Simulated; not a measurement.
Trial structures of Si4C: starts and ends

All numbers below come from DFT PBE, scalar-relativistic, plane waves, PAW. Settings: cutoff 420 eV, Γ-centred meshes spaced at most about 0.3 Å⁻¹, and about 0.25 Å⁻¹ or finer for metals (2π included), Gaussian smearing. Collinear spin in cells that started with moments and kept them past the coarse steps, no spin elsewhere.

Each guess was relaxed in cell and atoms at zero pressure, within the symmetry of its start. All energies are static (0 K, no zero-point motion). Coordination counts Si atoms around C (those within 1.25 times the shortest such distance or 1.15 times the sum of covalent radii; a plus sign parts nearer from farther groups; the shortest distance is added where it is long for a bond).

| guess | made from | start group | V start (Å³/atom) | end group | V end (Å³/atom) | coordination at the end | gap on mesh (eV) | largest moment (μB) | E over the lowest end (meV/atom) |
| --- | --- | --- | --- | --- | --- | --- | --- | --- | --- |
| 1 | BaIn4 type | I4/mmm | 16.2 | I4/mmm | 16.5 | C 18 from 3.1 Å | 0 | 1.3 | 819 |
| 2 | NbF4 type | I4/mmm | 16.0 | I4/mmm | 12.5 | C 2+4 | 0 | - | 0 |
| 3 | random cell | R-3m | 14.7 | R-3m | 13.1 | C 6 | 0 | - | 223 |
| 4 | Fe4N type | Pm-3m | 13.1 | Pm-3m | 13.2 | C 6 | 0 | - | 278 |
| 5 | random cell | P-62m | 14.9 | ? | ? | ? | ? | ? | ? |

Guess 5 as it starts:

```
Si C
1.0
     4.79844    0.00000    0.00000
    -2.39922    4.15557    0.00000
     0.00000    0.00000    3.73711
Si C
4 1
Cartesian
  0.0000 0.0000 0.0000
  3.1091 0.0000 0.0000
  -1.5545 2.6925 0.0000
  0.8447 1.4630 0.0000
  0.0000 0.0000 1.8686
```

Task: Fill in the missing row: what does this guess relax into, and where does it rank?

Result: It ends in space group P6/mmm (No. 191), with a = 5.146 Å, c = 3.543 Å, 16.2 Å³/atom and no gap, without spin. It lies 0.57 eV/atom over the lowest end, above guess 4 and below guess 1. Counting Si atoms around C, this end has C 2 and the lowest (guess 2) has C 2+4.

```xyz
5
Lattice="5.1455 0.0000 0.0000 -2.5728 4.4561 0.0000 0.0000 0.0000 3.5429" Properties=species:S:1:pos:R:3 pbc="T T T"
Si    0.0000    0.0000    0.0000
Si    2.5728    0.0000    0.0000
Si   -1.2864    2.2281    0.0000
Si    1.2864    2.2281    0.0000
C     0.0000    0.0000    1.7714
```

The zero of energy is the elements' standard structures at the same level; no fitted shifts are applied.

Task: Is the lowest end bound against the elements?

Result: No: its formation energy is +0.65 eV/atom. A positive value: parting into the elements would lower its energy.

The reference form of C is held partly by dispersion forces, which this level lacks. Another magnetic order may lie lower. Cells relaxed within their symmetry can be saddle points. A lower structure may well exist outside this small set. Some candidate types were left out of the draw beforehand, so a known form may be missing.

Run times: 5 of the runs behind this (PBE cell relaxation; inputs of 5 atoms) needed 28 s to 14 min of wall time each (median 75 s), on one thread of AMD EPYC (Zen 3). Launch command: `dft run input.yaml --threads 1 --pin off --max-ram 2560MiB --backend cpu --events-out ev --progress --plain --runs-dir out`. The hosts were shared, and the program was a development build.
